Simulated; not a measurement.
The calculation used DFT PBE, scalar-relativistic, plane waves, PAW. All cells share a 420 eV cutoff and Γ-centred k meshes spaced at most about 0.3 Å⁻¹ (about 0.25 or finer for metals, 2π included). No spin polarisation.

These are static total energies at zero pressure.

Two relaxed structures of Ta2NbN3:

A.

```cif
data_structure
_symmetry_space_group_name_H-M 'P-62m'
_symmetry_Int_Tables_number 189
_cell_length_a 5.1178
_cell_length_b 5.1178
_cell_length_c 2.8923
_cell_angle_alpha 90.000
_cell_angle_beta 90.000
_cell_angle_gamma 120.000
_cell_volume 65.60
loop_
_atom_site_label
_atom_site_type_symbol
_atom_site_symmetry_multiplicity
_atom_site_Wyckoff_symbol
_atom_site_fract_x
_atom_site_fract_y
_atom_site_fract_z
_atom_site_occupancy
Ta1 Ta 2 c 0.66667 0.33333 0.00000 1
Nb1 Nb 1 a 0.00000 0.00000 0.00000 1
N1 N 3 g 0.33843 0.00000 0.50000 1
```

B.

```cif
data_structure
_symmetry_space_group_name_H-M 'P-62m'
_symmetry_Int_Tables_number 189
_cell_length_a 5.2280
_cell_length_b 5.2280
_cell_length_c 2.9187
_cell_angle_alpha 90.000
_cell_angle_beta 90.000
_cell_angle_gamma 120.000
_cell_volume 69.09
loop_
_atom_site_label
_atom_site_type_symbol
_atom_site_symmetry_multiplicity
_atom_site_Wyckoff_symbol
_atom_site_fract_x
_atom_site_fract_y
_atom_site_fract_z
_atom_site_occupancy
Ta1 Ta 2 d 0.33333 0.66667 0.50000 1
Nb1 Nb 1 a 0.00000 0.00000 0.00000 1
N1 N 3 f 0.39464 0.00000 0.00000 1
```

Question: Which would you expect to be lower, and how large is the difference?

Answer: B is lower, by 26 meV/atom. A has Ta and Nb ordered on tungsten carbide sites, space group P-62m (No. 189), 10.9 Å³/atom and no gap on its mesh; B has space group P-62m (No. 189), 11.5 Å³/atom and no gap. Counting N atoms around Nb and Ta (those within 1.25 times the shortest such distance or 1.15 times the sum of covalent radii, 1.27 where that leaves under three), A has Ta 6, Nb 6 and B has Ta 6, Nb 3. The lower one is the more open, so pressure narrows the difference. In A, Ta has 6 N at 2.23 Å, 5 Ta at 2.89–2.95 Å and 3 Nb at 2.95 Å; Nb is surrounded by 6 N at 2.26 Å, 2 Nb at 2.89 Å and 6 Ta at 2.95 Å; N is surrounded by 4 Ta at 2.23 Å and 2 Nb at 2.26 Å. In B, Ta has 6 N at 2.17 Å, 5 Ta at 2.92–3.02 Å and 6 Nb at 3.35 Å; Nb has 3 N at 2.06 Å, 2 Nb at 2.92 Å, 3 N at 3.16 Å and 12 Ta at 3.35 Å; N is surrounded by 1 Nb at 2.06 Å and 4 Ta at 2.17 Å. Both come from invented guesses.

The k mesh leaves some 4 meV/atom of noise in the energy of each metallic cell. Spin–orbit coupling, which can matter for Ta, is left out. Cells relaxed within their symmetry can be saddle points.
